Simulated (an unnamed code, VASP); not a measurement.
# Cross-check of Ti (Ti(0001) monolayer) between VASP and the unnamed code

One calculation is typed for both programs; each brings its own data sets. How far apart do they land? The cell is taken from a series of runs on this material, whose earlier steps may have relaxed, scaled, displaced or heated it; both programs get it as it stands.

Program: the unnamed code. Level of theory: plane waves, with VASP 6.6.1 beside it; PBE. Results are calculated unless marked as measured.

**1. The structure**

The cell holds 1 atom: 1 Ti. Cell: a = 2.950 Å, b = 2.950 Å, c = 18.000 Å, α = 90.0°, β = 90.0°, γ = 60.0°. Vacuum lies along c.

**2. The unnamed code: single point, PBE, pair 1**

The unnamed code runs on its default PAW (the set named soft_2) files.

With cell and atoms fixed, the geometry can't cause a difference; cores, projectors, grids and the points listed under the comparison can.

Contents of input.yaml:

```yaml
crystal:
  lattice:
    - [2.95, 0.0, 0.0]
    - [1.475, 2.5547749412, 0.0]
    - [0.0, 0.0, 18.0]
  atoms:
    - { symbol: Ti, position: [0.6666666667, 0.6666666667, 0.5] }
kpoints:
  mp_grid: { grid: [16, 16, 1] }
hamiltonian:
  xc: pbe
scf:
  occupations: { method: fermi_dirac, width: 0.1 }
  convergence: { dr2_threshold: 1.0e-09 }
efield:
  axis: 3
  dipole_correction: true
  ramp_position: 0.97
  ramp_width: 0.06
output:
  write_potential: true
  write_density: true
  volumetric_format: npy
  elf: true
```

The run is started by

```
$ dft run input.yaml --threads 2 --pin off --max-ram 3072MiB --backend cpu --events-out ev --progress --plain --runs-dir out
```

Numbers of over 12 decimals in the logs are rounded to 6 here.

The program printed:

```text
Engine: dft, aarch64-unknown-linux-gnu
Pseudopotentials: kind: paw
Pseudopotential: Ti, paw, valence charge 12, recommended cutoff 420 eV (normal), Ti.paw
Functional definition: PBE
  parameter kappa = 0.804
  parameter beta = 0.066725
  exchange = pbe_x(kappa = kappa, mu = beta*pi^2/3)
  correlation = pbe_c(beta = beta)
Crystal: 1 atoms, lattice volume = 135.659 Å³
Basis set: ecut = 420 eV, 2617 PW (Γ)
Bands: 10, of which v1, the nominal top of the filled ones, is band 6 counted from 1 (5 counted from 0)
Symmetry: 12 space group operations
k-points: 30 of 256
Non-local potential: Ti, projectors of the file, l = 0: 3, l = 1: 2, l = 2: 3, l = 3: 1
PAW form: soft (Blöchl's): semilocal exchange-correlation on the pseudo side does not see the compensation charge
PAW one-centre angular grid: Ti, 590 points (default); XC on 64 Gauss nodes
Initial density: superposition of atomic densities (neutral atoms: chi_scale 0, normalization atom), corrected by the library's trained network
Initial wavefunctions: pseudopotential atomic-orbital guess
Functional: x = pbe(κ = 0.804, μ = 0.219515), c = pbe(β = 0.066725)
SCF iter   1: F=—  HF=-2497.616436 eV  |F-HF|=—  |Δ(HF+E_count)|=         —  Δρ=9.26e-3  dr2=1.26e-1  ethr=1.77e-3  p=0.000 e·Å  D=2.47e-15 V/Å  ΔV_dip=-0.00 eV  dr2_dipole=6.57e-11  V_vac-E_F(+/−)=4.01/4.01 eV  ⟨swp⟩=4.6  Hψ=1819  notcnv=0
efield: sawtooth ramp at fractional position 0.9700 (set: `efield.ramp_position`, or a place that a band, a saddle search or an elastic batch's reference lends), width 0.0600; the density the first Hamiltonian is built on has a dipole p = 0.000 e·Å; the dipole correction subtracts the counter field D = 2.47e-15 V/Å, which shifts the + side's vacuum level by -0.00 eV against the − side's; the planar-averaged density in the ramp window peaks in size at 2.4e-5 e/Å³
preconditioner: auto → LDOS  [metal: Δε(μ)=0.010 eV  Ē_g=2.469 eV  σ=0.100 eV  W_gap=0.03  n_scr=10 (ndim 8)  ℏωp=6.4 eV  f_vac=0.711  D(μ)=3.68/eV (n_scr^D=12)  β→1.0]
SCF iter   2: F=—  HF=-2497.602081 eV  |F-HF|=—  |Δ(HF+E_count)|=   1.44e-2  Δρ=7.61e-3  dr2=4.73e-2  ethr=1.05e-3  p=-0.000 e·Å  D=-9.09e-7 V/Å  ΔV_dip=0.00 eV  dr2_dipole=1.22e-10  V_vac-E_F(+/−)=4.09/4.09 eV  ⟨swp⟩=2.9  Hψ=802  notcnv=0
SCF iter   3: F=—  HF=-2497.591081 eV  |F-HF|=—  |Δ(HF+E_count)|=   1.10e-2  Δρ=1.21e-3  dr2=2.40e-3  ethr=3.94e-4  p=-0.000 e·Å  D=-4.02e-7 V/Å  ΔV_dip=0.00 eV  dr2_dipole=8.87e-13  V_vac-E_F(+/−)=4.07/4.07 eV  ⟨swp⟩=2.9  Hψ=499  notcnv=0
SCF iter   4: F=—  HF=-2497.591457 eV  |F-HF|=—  |Δ(HF+E_count)|=   3.76e-4  Δρ=3.58e-4  dr2=1.64e-4  ethr=2.00e-5  p=-0.000 e·Å  D=-1.55e-7 V/Å  ΔV_dip=0.00 eV  dr2_dipole=1.62e-13  V_vac-E_F(+/−)=4.11/4.11 eV  ⟨swp⟩=1.7  Hψ=343  notcnv=0
SCF iter   5: F=—  HF=-2497.591446 eV  |F-HF|=—  |Δ(HF+E_count)|=   1.10e-5  Δρ=1.54e-4  dr2=3.32e-5  ethr=1.37e-6  p=-0.000 e·Å  D=-1.04e-7 V/Å  ΔV_dip=0.00 eV  dr2_dipole=2.87e-13  V_vac-E_F(+/−)=4.12/4.12 eV  ⟨swp⟩=2.8  Hψ=570  notcnv=0
SCF iter   6: F=—  HF=-2497.591450 eV  |F-HF|=—  |Δ(HF+E_count)|=   4.00e-6  Δρ=3.18e-5  dr2=3.27e-6  ethr=2.76e-7  p=-0.000 e·Å  D=-3.02e-8 V/Å  ΔV_dip=0.00 eV  dr2_dipole=8.77e-16  V_vac-E_F(+/−)=4.13/4.13 eV  ⟨swp⟩=2.3  Hψ=362  notcnv=0
SCF iter   7: F=—  HF=-2497.591449 eV  |F-HF|=—  |Δ(HF+E_count)|=   9.65e-7  Δρ=7.47e-6  dr2=1.88e-7  ethr=2.72e-8  p=-0.000 e·Å  D=-7.34e-9 V/Å  ΔV_dip=0.00 eV  dr2_dipole=6.51e-14  V_vac-E_F(+/−)=4.13/4.13 eV  ⟨swp⟩=1.9  Hψ=343  notcnv=0
SCF iter   8: F=—  HF=-2497.591452 eV  |F-HF|=—  |Δ(HF+E_count)|=   2.39e-6  Δρ=1.62e-6  dr2=2.19e-9  ethr=1.56e-9  p=0.000 e·Å  D=2.53e-8 V/Å  ΔV_dip=-0.00 eV  dr2_dipole=1.92e-13  V_vac-E_F(+/−)=4.13/4.13 eV  ⟨swp⟩=2.0  Hψ=382  notcnv=0
SCF iter   9: F=-2497.591452 eV  HF=-2497.591452 eV  |F-HF|=1.35e-10  |Δ(HF+E_count)|=   4.38e-9  Δρ=1.25e-7  dr2=2.62e-11  ethr=8.33e-12  p=-0.000 e·Å  D=-2.66e-8 V/Å  ΔV_dip=0.00 eV  dr2_dipole=4.75e-13  V_vac-E_F(+/−)=4.13/4.13 eV  ⟨swp⟩=3.6  Hψ=863  notcnv=0
SCF 1 converged in 9 iterations: F = -2497.591452 eV  dr2 = 2.62e-11
  greatest PAW one-centre occupation: 0.999 electrons in one spin orbital (limit 2), on the Ti atom at site 0 (counted from 0), in its partial waves of l = 0
WARN: The output density's exchange-correlation potential varies sharply where the density is thin. Do not read a vacuum level from v_tot or v_xc, or from such a field of the output density. On a cell that repeats whose density bears no net charge and no dipole along the vacuum's axis use v_es (v_loc + v_h of the components); under efield.dipole_correction with no amplitude use v_es + v_field, which holds any externa [...]
SCF converged after 9 iterations
Free energy (F): -2497.591452 eV
Harris-Foulkes:  -2497.591452 eV  (|F-HF|=1.35e-10)
Internal energy: -2497.461801 eV  (E = F + TS)
E sigma→0 (E₀):  -2497.526626 eV
Entropy (-TS):   -0.129651 eV (-129.651 meV/atom)
Fermi energy:    -1.712422 eV
Dipole field:    D = 0.000001 V/Å  (p = 0.000001 e·Å, saw-weighted, corrected)
Work function:   Φ+ = 4.1321 eV   Φ− = 4.1321 eV
Levels:          The Fermi level and band energies are counted from a zero that moves with the ramp; work functions are not
--- Per-component energies (eV) ---
  E_band       = -337.910628
  E_kinetic    = 268.748676
  E_local      = -5164.855760  (includes V_loc(G=0)·N_el)
  E_nonlocal   = 10.325502
  E_hartree    = 2418.815554
  E_xc         = -94.583110
  E_vxc        = -118.009292  (∫ρ·V_xc dr)
  E_paw        = -1048.158912  (= ΣΔE_a)
  E_vpaw       = -171.751304  (= ΣTr[D̂ρ^β])
  E_aug_tail   = 0.000121  (compensation charges beyond the density's cutoff)
  E_efield     = 0.000000  (sawtooth field / dipole correction)
  E_vefield    = 0.000000  (∫n·V_field dr)
  E_ewald      = 1112.246128
  E_smearing   = -0.129651  (= −TS)
  E_closure    = 0.000000  (closes the sum)
  Σ components = -2497.591452   (vs F -2497.591452, Δ=0.00e0)
--- Band table (eV; the first three rows and the last of 30) ---
  k-point 0: bands = ["-58.7533", "-35.1626", "-34.6921", "-34.6921", "-5.7199", "-1.8139", "-1.4711", "-0.7874", "-0.7874", "0.4995"]
  k-point 1: bands = ["-58.7508", "-35.1602", "-34.7090", "-34.6960", "-5.6078", "-1.7629", "-1.4943", "-0.8579", "-0.7165", "0.4816"]
  k-point 2: bands = ["-58.7436", "-35.1535", "-34.7571", "-34.7071", "-5.2803", "-1.6198", "-1.5699", "-1.0411", "-0.5095", "0.4310"]
  k-point 29: bands = ["-58.6785", "-35.0926", "-35.0198", "-34.9662", "-1.8929", "-1.6432", "-1.5641", "-1.1924", "-0.1522", "4.1323"]
```

Run time: 6.9 s. Hardware: 2 threads of Arm Neoverse N1, shared host.

Reading the cycles: dr2 is the Hartree energy of the density residual (eV), the measure of convergence; HF is the Harris–Foulkes estimate of the energy, which meets the free energy F at convergence.

**3. VASP: single point, PBE, pair 1**

The same cell, functional, mesh and smearing now go to VASP, with its own data sets.

Lines of VASP's logs that name or quote its potential files are left out.

Contents of INCAR:

```
SYSTEM = Ti
PREC = Accurate
ENCUT = 400
EDIFF = 1E-06
NELM = 120
ISMEAR = -1
SIGMA = 0.1
LREAL = .FALSE.
ALGO = Normal
GGA = PE
NBANDS = 12
LASPH = .TRUE.
LORBIT = 11
LWAVE = .FALSE.
LCHARG = .FALSE.
ISIF = 2
LDIPOL = .TRUE.
IDIPOL = 3
DIPOL = 0.5 0.5 0.5
LVHAR = .TRUE.
GGA_COMPAT = .FALSE.
NELMDL = -8
KPAR = 2
```

Contents of POSCAR:

```
Ti
1.0
    2.9500000000      0.0000000000      0.0000000000
    1.4750000000      2.5547749412      0.0000000000
    0.0000000000      0.0000000000     18.0000000000
Ti
1
Direct
    0.6666666667      0.6666666667      0.5000000000
```

Contents of KPOINTS:

```
Automatic mesh
0
Gamma
16 16 1
0 0 0
```

PAW data sets: Ti_sv (PBE family, release 64).

The run is started by

```
$ mpirun -np 2 vasp_std
```

The program printed:

```text
[banner, memory and clock lines left out]
running    2 mpi-ranks, on    1 nodes
 distrk:  each k-point on    1 cores,    2 groups
 distr:  one band on    1 cores,    1 groups

 POSCAR found type information on POSCAR Ti
 POSCAR found :  1 types and       1 ions
 LDA part: xc-table for (Slater+PW92), standard interpolation
 POSCAR, INCAR and KPOINTS ok, starting setup
 FFT: planning ... GRIDC
 FFT: planning ... GRID_SOFT
 FFT: planning ... GRID
 WAVECAR not read
 entering main loop
       N       E                     dE             d eps       ncg     rms          rms(c)
DAV:   1     0.477093066200E+02    0.47709E+02   -0.60740E+03   952   0.649E+02
DAV:   2     0.411490159688E+00   -0.47298E+02   -0.45755E+02   960   0.180E+02
DAV:   3    -0.616194175504E+01   -0.65734E+01   -0.64506E+01  1232   0.534E+01
DAV:   4    -0.650772754627E+01   -0.34579E+00   -0.34387E+00   900   0.113E+01
DAV:   5    -0.652338752666E+01   -0.15660E-01   -0.15657E-01  1016   0.213E+00
DAV:   6    -0.652353069351E+01   -0.14317E-03   -0.14317E-03   924   0.214E-01
DAV:   7    -0.652353725899E+01   -0.65655E-05   -0.65652E-05  1040   0.340E-02
DAV:   8    -0.652353737249E+01   -0.11350E-06   -0.11331E-06   764   0.405E-03    0.581E+00
DAV:   9    -0.586455932780E+01    0.65898E+00   -0.39721E+00   832   0.189E+01    0.242E+00
DAV:  10    -0.576947808518E+01    0.95081E-01   -0.30168E-01   832   0.448E+00    0.131E+00
DAV:  11    -0.575812403756E+01    0.11354E-01   -0.47028E-02   784   0.194E+00    0.531E-01
DAV:  12    -0.575884094657E+01   -0.71691E-03   -0.63379E-03   872   0.738E-01    0.177E-01
DAV:  13    -0.575772936072E+01    0.11116E-02   -0.20864E-03   880   0.303E-01    0.791E-02
DAV:  14    -0.575768863844E+01    0.40722E-04   -0.48914E-04   876   0.218E-01    0.306E-02
DAV:  15    -0.575803172110E+01   -0.34308E-03   -0.99389E-05   800   0.812E-02    0.200E-02
DAV:  16    -0.575835853909E+01   -0.32682E-03   -0.19415E-04   836   0.904E-02    0.978E-03
DAV:  17    -0.575847111294E+01   -0.11257E-03   -0.31724E-05   828   0.337E-02    0.533E-03
DAV:  18    -0.575849755714E+01   -0.26444E-04   -0.36871E-05   764   0.182E-02    0.379E-03
DAV:  19    -0.575853152762E+01   -0.33970E-04   -0.38143E-06   856   0.626E-03    0.215E-03
DAV:  20    -0.575857116559E+01   -0.39638E-04   -0.43986E-06   836   0.569E-03    0.189E-03
DAV:  21    -0.575860448344E+01   -0.33318E-04   -0.52087E-06   772   0.471E-03    0.335E-04
DAV:  22    -0.575860884931E+01   -0.43659E-05   -0.34824E-07   696   0.154E-03    0.321E-04
DAV:  23    -0.575861181670E+01   -0.29674E-05   -0.32749E-07   592   0.115E-03    0.193E-04
DAV:  24    -0.575861199187E+01   -0.17517E-06   -0.21879E-08   560   0.494E-04
   1 F= -.57586120E+01 E0= -.56939865E+01  d E =-.129251E+00
```

Parts of OUTCAR (step 3):

```text
ion  position               nearest neighbor table
   1  0.667  0.667  0.500-

  LATTYP: Found a hexagonal cell.
 ALAT       =     2.9500000000
 C/A-ratio  =     6.1016949152

 Subroutine GETGRP returns: Found 24 space group operations
 (whereof 12 operations were pure point group operations)

The static configuration has the point symmetry D_3h.
 The point group associated with its full space group is D_6h.

 Found     30 irreducible k-points:

   k-points           NKPTS =     30   k-points in BZ     NKDIM =     30   number of bands    NBANDS=     12

   dimension x,y,z NGX =    20 NGY =   20 NGZ =  120
   dimension x,y,z NGXF=    40 NGYF=   40 NGZF=  240

   ENCUT  =  400.0 eV  29.40 Ry    5.42 a.u.   4.81  4.81 29.35*2*pi/ulx,y,z

   NELECT =      12.0000    total number of electrons

 k-points in reciprocal lattice and weights: Automatic mesh
   0.00000000  0.00000000  0.00000000       0.004
   0.06250000  0.00000000  0.00000000       0.023
   0.12500000  0.00000000  0.00000000       0.023
   0.18750000  0.00000000  0.00000000       0.023
   0.25000000  0.00000000  0.00000000       0.023
   0.31250000  0.00000000  0.00000000       0.023
   0.37500000  0.00000000  0.00000000       0.023
   0.43750000  0.00000000  0.00000000       0.023
   0.50000000  0.00000000  0.00000000       0.012
[...]
-0.37500000  0.25000000  0.00000000       0.023
  -0.37500000  0.31250000  0.00000000       0.023

 dipolmoment           0.000000      0.000000     -0.000000 electrons x Angstroem

 average (electrostatic) potential at core
       1 -83.4361

 E-fermi :  -2.3574

 k-point     1 :       0.0000    0.0000    0.0000
  band No.  band energies     occupation
    ...
      2     -35.8363      2.00000
      3     -35.3580      2.00000
      4     -35.3580      2.00000
      5      -6.3577      2.00000
      6      -2.4624      1.48174
      7      -2.1141      0.16144
      8      -1.4323      0.00019
      9      -1.4323      0.00019
     10      -0.1560      0.00000
     11      -0.1560      0.00000
    ...

 k-point     2 :       0.0625    0.0000    0.0000
  band No.  band energies     occupation
    ...
      2     -35.8339      2.00000
      3     -35.3748      2.00000
      4     -35.3618      2.00000
      5      -6.2456      2.00000
      6      -2.4115      1.26439
      7      -2.1377      0.20012
      8      -1.5026      0.00039
      9      -1.3615      0.00009
     10      -0.1739      0.00000
     11      -0.1163      0.00000
    ...

 k-point     3 :       0.1250    0.0000    0.0000
  band No.  band energies     occupation
    ...
      2     -35.8272      2.00000
      3     -35.4227      2.00000
      4     -35.3729      2.00000
      5      -5.9184      2.00000
      6      -2.2689      0.58419
      7      -2.2143      0.38593
      8      -1.6855      0.00241
      9      -1.1550      0.00001
     10      -0.2243      0.00000
     11       0.0331      0.00000
    ...

  Total       -2.3816173     -2.3816173     -0.0825599     -0.0000000     -0.0000000      0.0000000
  in kB      -28.1277752    -28.1277752     -0.9750626     -0.0000000     -0.0000000      0.0000000
  external PRESSURE =     -19.0768710 kB  Pullay stress =       0.0000000 kB

  energy-cutoff  :      400.00
  volume of cell :      135.66
      direct lattice vectors                 reciprocal lattice vectors
     2.950000000  0.000000000  0.000000000     0.338983051 -0.195711956  0.000000000
     1.475000000  2.554774941  0.000000000     0.000000000  0.391423911  0.000000000
     0.000000000  0.000000000 18.000000000     0.000000000  0.000000000  0.055555556

 POSITION                                       TOTAL-FORCE (eV/Angst)
 -----------------------------------------------------------------------------------
      2.95000      1.70318      9.00000         0.000000      0.000000      0.000000
 -----------------------------------------------------------------------------------
    total drift:                               -0.000000     -0.000000      0.000000

  FREE ENERGIE OF THE ION-ELECTRON SYSTEM (eV)
  ---------------------------------------------------
  free  energy   TOTEN  =        -5.7586119919 eV

  energy  without entropy=       -5.6293610656  energy(sigma->0) =       -5.69398653

 vacuum level on the upper side and lower side of the slab         1.776         1.776

 total charge
# of ion       s       p       d       tot
------------------------------------------
    1        2.226   6.019   1.881  10.126

[... 3 further parts left out ...]
```

**4. Comparison**

Known differences besides the potentials themselves: the cutoff is 420 eV in the unnamed code and 400 eV in VASP. Total energies have different zeros and are not compared.

Both answers:

```csv
quantity,unnamed code,VASP,difference
"work function, lower of the two faces (eV)",4.13,4.13,0.00
"work function, higher of the two faces (eV)",4.13,4.13,0.00
```

Where the cell holds vacuum, a pressure given here is an average over it and none of the material.

**5. VASP: single point, PBE, pair 2**

A single point takes one fixed geometry, so differences don't come from the geometry; what else differs is listed under the comparison. This pair takes another cell of the material, with 2 atoms against 1 for the pair before.

Changes to INCAR since step 3:

```diff
@@ -10,3 +10,3 @@
 GGA = PE
-NBANDS = 12
+NBANDS = 18
 LASPH = .TRUE.
```

Contents of POSCAR:

```
Ti
1.0
    2.9500000000      0.0000000000      0.0000000000
    1.4750000000      2.5547749412      0.0000000000
    0.0000000000      0.0000000000     20.3423000000
Ti
2
Direct
    0.6666666666      0.6666666666      0.4424278474
    1.0000000000      1.0000000000      0.5575721526
```

KPOINTS is that of step 3.

The run is started by

```
$ mpirun -np 2 vasp_std
```

The program printed:

```text
[banner, memory and clock lines left out]
running    2 mpi-ranks, on    1 nodes
[...]
LDA part: xc-table for (Slater+PW92), standard interpolation
 POSCAR, INCAR and KPOINTS ok, starting setup
[...]
entering main loop
       N       E                     dE             d eps       ncg     rms          rms(c)
DAV:   1     0.195626888734E+03    0.19563E+03   -0.12197E+04  1392   0.998E+02
DAV:   2     0.130173760619E+02   -0.18261E+03   -0.18096E+03  1258   0.337E+02
DAV:   3    -0.132652355816E+02   -0.26283E+02   -0.25867E+02  2080   0.999E+01
DAV:   4    -0.159876516596E+02   -0.27224E+01   -0.27165E+01  1302   0.314E+01
[...]
DAV:  22    -0.138247156928E+02   -0.68447E-05   -0.25611E-07   720   0.207E-03    0.478E-04
DAV:  23    -0.138247234727E+02   -0.77800E-05   -0.77627E-07   792   0.181E-03    0.445E-04
DAV:  24    -0.138247242974E+02   -0.82463E-06   -0.62898E-08   648   0.114E-03
   1 F= -.13824724E+02 E0= -.13737082E+02  d E =-.175284E+00
```

Hardware: 2 MPI ranks of Intel Xeon Platinum 8488C (Sapphire Rapids), shared host.

From OUTCAR (step 5):

```text
  Total       -2.0491343     -2.0491343     -2.4331794      0.0000000      0.0000000      0.0000000
  in kB      -21.4144186    -21.4144186    -25.4278702      0.0000000      0.0000000      0.0000000
  external PRESSURE =     -22.7522358 kB  Pullay stress =       0.0000000 kB

 POSITION                                       TOTAL-FORCE (eV/Angst)
 -----------------------------------------------------------------------------------
      2.95000      1.70318      9.00000         0.000000      0.000000      0.962852
      0.00000      0.00000     11.34230        -0.000000     -0.000000     -0.962852
 -----------------------------------------------------------------------------------
    total drift:                                0.000000      0.000000      0.000087

  FREE ENERGIE OF THE ION-ELECTRON SYSTEM (eV)
  ---------------------------------------------------
  free  energy   TOTEN  =       -13.8247242974 eV

  energy  without entropy=      -13.6494406357  energy(sigma->0) =      -13.73708247

[... 3 further parts left out ...]
[key lines of the parts left out:]
E-fermi :  -1.3377
```

(Continued in part 2 of 2.)

[Lines on the potential files, build, host, timing and source positions are cut from VASP's logs without a mark.]

[Logs are printed without paths, hosts, clocks, repeated set-up lines and the standing remarks that a program may print on its own settings, such as how far it seeks lower states.]

[Hosts, paths, dates, database ids (printed as entryN), source tags and the programs' standing remarks are cut or masked in the printed files.]

[VASP runs that did not converge can be left out without a line of their own.]
